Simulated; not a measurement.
Computed with an electronic-structure code, DFT PBE, scalar-relativistic, plane waves, PAW. Cutoff 420 eV, Γ-centred meshes of about 0.25 Å⁻¹ or finer for metals and 0.3 Å⁻¹ for insulators (2π included), Gaussian smearing. No spin polarisation.

Temperature and zero-point effects are left out.

Two forms of Mo₃Os were relaxed alike.

A.

```
CELL_PARAMETERS angstrom
2.73356 0.00000 0.00000
0.00000 2.73356 0.00000
0.00000 0.00000 8.39445
ATOMIC_POSITIONS crystal
Mo 0.00000 0.00000 0.50000
Mo 0.50000 0.50000 0.22948
Mo 0.50000 0.50000 0.77052
Os 0.00000 0.00000 0.00000
```

B.

```
CELL_PARAMETERS angstrom
0.00000 3.13865 3.13865
3.13865 0.00000 3.13865
3.13865 3.13865 0.00000
ATOMIC_POSITIONS crystal
Mo 0.25000 0.25000 0.25000
Mo 0.75000 0.75000 0.75000
Mo 0.50000 0.50000 0.50000
Os 0.00000 0.00000 0.00000
```

Problem. Which would you expect to be lower, and how large is the difference?

Solution. B is lower, by 24 meV/atom. A has Mo and Os ordered on fcc sites, space group P4/mmm (No. 123), 15.7 Å³/atom and no gap on its mesh; B has the BiF3 (D0_3) type, space group Fm-3m (No. 225), 15.5 Å³/atom and no gap. Counting all near atoms (those within 1.25 times the shortest distance at each site; a plus sign parts nearer from farther groups), A has Mo 12, Os 12 and B has Mo 8+6, Os 8+6. Even the lower one lies +0.15 eV/atom against the reference forms of the elements (uncorrected), so neither is stable at this level. In A, around Mo on a site of symmetry 4/mmm lie 4 Mo at 2.73 Å and 8 Mo at 2.98 Å; Mo on a site of symmetry 4mm has 4 Os at 2.73 Å, 4 Mo at 2.73 Å and 4 Mo at 2.98 Å; around Os lie 8 Mo at 2.73 Å and 4 Os at 2.73 Å. In B, Mo on a site of symmetry -43m is surrounded by 4 Mo at 2.72 Å, 4 Os at 2.72 Å and 6 Mo at 3.14 Å; Mo on a site of symmetry m-3m has 8 Mo at 2.72 Å and 6 Os at 3.14 Å; Os is surrounded by 8 Mo at 2.72 Å and 6 Mo at 3.14 Å. Both come from trial cells of a structure search, whose lowest cell (A15 type, Pm-3n, 15.5 Å³/atom) lies 137 meV/atom below the lower of the two. The part of the Crystallography Open Database at hand lists Mo3Os in space group No. 223, which no cell shown has.

The k mesh leaves some 4 meV/atom of noise in the energy of each metallic cell. Spin–orbit coupling, which can matter for Os, is left out. Trial moments fell under 0.15 μB along the way in P4/mmm and Fm-3m; another start might hold them. Cells relaxed within their symmetry can be saddle points. Some candidate types were left out of the draw beforehand, so a known form may be missing.

Wall-clock times, where recorded: PBE single point (2 runs, 4 atoms), 6.7 to 7.7 s each; PBE cell relaxation (3 runs, 4 to 8 atoms), 19 to 51 s each. They ran on one thread of Intel Xeon Platinum 8259CL (Skylake/Cascade Lake). Launch command: `dft run input.yaml --threads 1 --pin off --max-ram 2560MiB --backend cpu --events-out ev --progress --plain --runs-dir out`. The times give a sense of scale, and aren't a controlled comparison. The hosts were shared with other jobs. The program was a development build.
